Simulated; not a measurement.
Computed with DFT PBE, scalar-relativistic, plane waves, PAW. Settings: cutoff 420 eV, Γ-centred meshes spaced at most about 0.3 Å⁻¹ (2π included), Gaussian smearing. Spin is collinear.

All energies are static (0 K, no zero-point motion).

Compare these two cells of CdCoCl4, each relaxed at this level.

A. (parallel moments up to 2.5 μB)

```yaml
crystal:
  lattice:
    - [3.84156, -4.22795, 0.00000]
    - [3.84156, 4.22795, 0.00000]
    - [0.00000, 0.00000, 7.14111]
  atoms:
    - { symbol: Cd, position: [0.00000, 0.00000, 0.50000] }
    - { symbol: Co, position: [0.00000, 0.00000, 0.00000] }
    - { symbol: Cl, position: [0.78654, 0.78654, 0.77084] }
    - { symbol: Cl, position: [0.21346, 0.21346, 0.77084] }
    - { symbol: Cl, position: [0.78654, 0.78654, 0.22916] }
    - { symbol: Cl, position: [0.21346, 0.21346, 0.22916] }
```

B. (opposed moments near 2.5 μB on the magnetic atoms; signs in the order of the file 0 0 + − 0 0 0 0 0 0 0 0)

```yaml
crystal:
  lattice:
    - [4.26548, -4.29409, 0.00000]
    - [4.26548, 4.29409, 0.00000]
    - [0.00000, 0.00000, 7.61690]
  atoms:
    - { symbol: Cd, position: [0.00000, 0.00000, 0.75000] }
    - { symbol: Cd, position: [0.00000, 0.00000, 0.25000] }
    - { symbol: Co, position: [0.50000, 0.50000, 0.00000] }
    - { symbol: Co, position: [0.50000, 0.50000, 0.50000] }
    - { symbol: Cl, position: [0.21010, 0.21010, 0.00000] }
    - { symbol: Cl, position: [0.78990, 0.78990, 0.00000] }
    - { symbol: Cl, position: [0.68104, 0.31896, 0.75000] }
    - { symbol: Cl, position: [0.31896, 0.68104, 0.75000] }
    - { symbol: Cl, position: [0.21010, 0.21010, 0.50000] }
    - { symbol: Cl, position: [0.78990, 0.78990, 0.50000] }
    - { symbol: Cl, position: [0.68104, 0.31896, 0.25000] }
    - { symbol: Cl, position: [0.31896, 0.68104, 0.25000] }
```

**Question.** Which would you expect to be lower, and how large is the difference?

**Answer.** B is lower, by 91 meV/atom. A has space group Cmmm (No. 65), 38.7 Å³/atom and a gap of 0.43 eV on its mesh; B has Cd and Co ordered on rutile sites, space group Cmmm (No. 65), 23.3 Å³/atom and a gap of 0.65 eV. Counting Cl atoms around Cd and Co (those within 1.25 times the shortest such distance or 1.15 times the sum of covalent radii), A has Cd 4, Co 4 and B has Cd 6, Co 6. Their magnetic states differ too, which can make part of the margin. In A, Cd has 4 Cl at 2.54 Å; around Co lie 4 Cl at 2.32 Å; Cl has 1 Co at 2.32 Å and 1 Cd at 2.54 Å. In B, Cd is surrounded by 6 Cl at 2.62–2.74 Å; around Co lie 6 Cl at 2.46–2.47 Å; Cl on a site of symmetry 2mm is surrounded by 1 Co at 2.47 Å and 2 Cd at 2.62 Å; 1 more site not described. Both come from invented guesses.

Weakly bound directions are ill-defined at this level, which has no dispersion term (Cmmm at 38.7 Å³/atom), and this can change margins and order among such cells. Kohn–Sham gaps at this level usually fall short of measured ones. No Hubbard U is applied to the 3d shell of Co. Another magnetic order may lie lower. Cells relaxed within their symmetry can be saddle points.
